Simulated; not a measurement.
A run on CdTe built on the wurtzite prototype left the output below. The cell was relaxed with r2SCAN and then strained (epitaxial -1.0 % in the xy plane, free normal strain +0.72 %), with the atoms relaxed again with r2SCAN; k points keep the names of the unstrained zone.

The cell given to it:
```
Cd Te
1.0
     4.58777    0.00000    0.00000
    -2.29388    3.97312    0.00000
     0.00000    0.00000    7.65106
Cd Te
2 2
Cartesian
  0.0000 2.6487 0.0154
  2.2939 1.3244 3.8410
  0.0000 2.6487 2.8537
  2.2939 1.3244 6.6792
```

The log, with set-up remarks and timings taken out:
```
scf.n_extra_bands = 5 over 36 filled bands (N_el = 72.0): the run solves 41 bands
Crystal: 4 atoms, lattice volume = 139.462 Å³
Basis set: ecut = 420 eV, 2743 PW (Γ)
Symmetry: 12 space group operations
Space group: P63mc (ITA 186)
k-points: 21 of 144 (time reversal used)
preconditioner: auto → Resta (q_TF=auto, 2.444 Å⁻¹)  ε∞=4.3  [insulator: Δε(μ)=0.674 eV  σ=0.020 eV  ℏωp=18.9 eV]
SCF 1 converged in 7 iterations: F = -30470.629598 eV  dr2 = 5.08e-8
SCF converged after 7 iterations
Free energy (F): -30470.629598 eV
Fermi energy:    7.523955 eV
--- Per-component energies (eV) ---
  E_band       = -1599.403406
  E_kinetic    = 1370.599459
  E_local      = -10961.999458
  E_nonlocal   = -553.476571
  E_hartree    = 5519.031774
  E_xc         = -601.785748
  E_vxc        = -651.178938
  E_paw        = -17491.919842
  E_vpaw       = -1841.420241
  E_ewald      = -7751.078882
--- Forces (eV/Å), atoms counted from 1 ---
  atom   1  Cd      0.00000      0.00000      0.00217
  atom   2  Cd      0.00000      0.00000      0.00217
  atom   3  Te      0.00000      0.00000    -0.00218
  atom   4  Te      0.00000      0.00000    -0.00218
--- Stress (GPa, compression-positive) ---
        1.723427       0.000000       0.000000
        0.000000       1.723427       0.000000
        0.000000       0.000000       1.066127
  P = ⅓ Tr σ = 1.5043 GPa (15.043 kbar)
--- Band table (eV; the first three rows and the last of 21) ---
  k-point 0: bands = […, 2.8007, 6.4321, 6.4321, 7.0122, 7.1688, 7.1688, 7.8651, 8.9046, 11.7608, 11.7608, …]
  k-point 1: bands = […, 3.2651, 5.8246, 6.5284, 6.5284, 7.0470, 7.0470, 8.8392, 9.0116, 11.6524, 11.8763, …]
  k-point 2: bands = […, 4.3940, 4.3940, 6.7752, 6.7752, 6.7752, 6.7752, 9.2145, 9.2145, 12.2061, 12.2061, …]
  k-point 20: bands = […, 2.9972, 2.9972, 4.7723, 4.7723, 5.9669, 5.9669, 9.9617, 9.9617, 12.1100, 12.1100, …]
```

bands.tsv, columns around the gap (it counts bands from 0):
```tsv
# k_distance	band_31	band_32	band_33	band_34	band_35	band_36	band_37	band_38	band_39
# fermi_ev = 7.523955
# [0, 0, 0] at k_distance = 0.000000
# [0.5, 0, 0] at k_distance = 0.790711
# [0.3333333333, 0.3333333333, 0] at k_distance = 1.247228
# [0, 0, 0.5] at k_distance = 2.248344
# [0.5, 0, 0.5] at k_distance = 3.039055
# [0.3333333333, 0.3333333333, 0.5] at k_distance = 3.495572
# levels_relative_to = fermi_ev
0.000	-1.092	-1.092	-0.512	-0.355	-0.355	0.341	1.381	4.237	4.237
0.791	-4.074	-3.002	-2.121	-1.773	-1.114	2.158	2.230	3.673	4.803
1.247	-4.261	-3.268	-2.271	-2.271	-2.083	2.957	3.673	3.673	5.960
2.248	-3.130	-0.749	-0.749	-0.749	-0.749	1.691	1.691	4.682	4.682
3.039	-4.597	-1.812	-1.812	-1.669	-1.669	1.843	1.843	3.475	3.475
3.496	-4.527	-2.752	-2.752	-1.557	-1.557	2.438	2.438	4.586	4.586
```
In order the rows are Γ, M, K, A, L, H.

Problem. Write the input file that gave this output.

Solution.
```yaml
crystal:
  # lattice and atoms as above
kpoints:
  mp_grid: { grid: [6, 6, 4] }
  band_path:
    path:
      - [0.0, 0.0, 0.0]
      - [0.5, 0.0, 0.0]
      - [0.3333333333, 0.3333333333, 0.0]
      - [0.0, 0.0, 0.5]
      - [0.5, 0.0, 0.5]
      - [0.3333333333, 0.3333333333, 0.5]
    npoints: 1
hamiltonian:
  xc: pbe
scf:
  occupations: { method: fermi_dirac, width: 0.02 }
  n_extra_bands: 5
output:
  forces: true
  stress: true
  eigenvalues: true
```
There is no exchange loop, so no exact exchange. A single point prints forces and stress when the output block asks for them. Close relatives of this functional can't be ruled out from these lines alone. Keys that only write grids to files are left aside. Keys that aren't typed take their defaults; thresholds and the kind of smearing can't be read off these lines.

Run as `dft run input.yaml --threads 2 --pin off --max-ram 29491MiB --backend cpu --events-out ev --progress --plain --runs-dir out`. It took 5.5 s on 2 threads of AMD EPYC 7R13 Processor (Zen 3), on a shared host, load about 0.8 per core; peak host memory 0.44 GiB.

The cell comes from a prototype generator: it can be a known phase or a hypothetical one. Spin polarisation is off.

Spin-orbit coupling is left out, which matters wherever the heavy atoms make up the band edges.
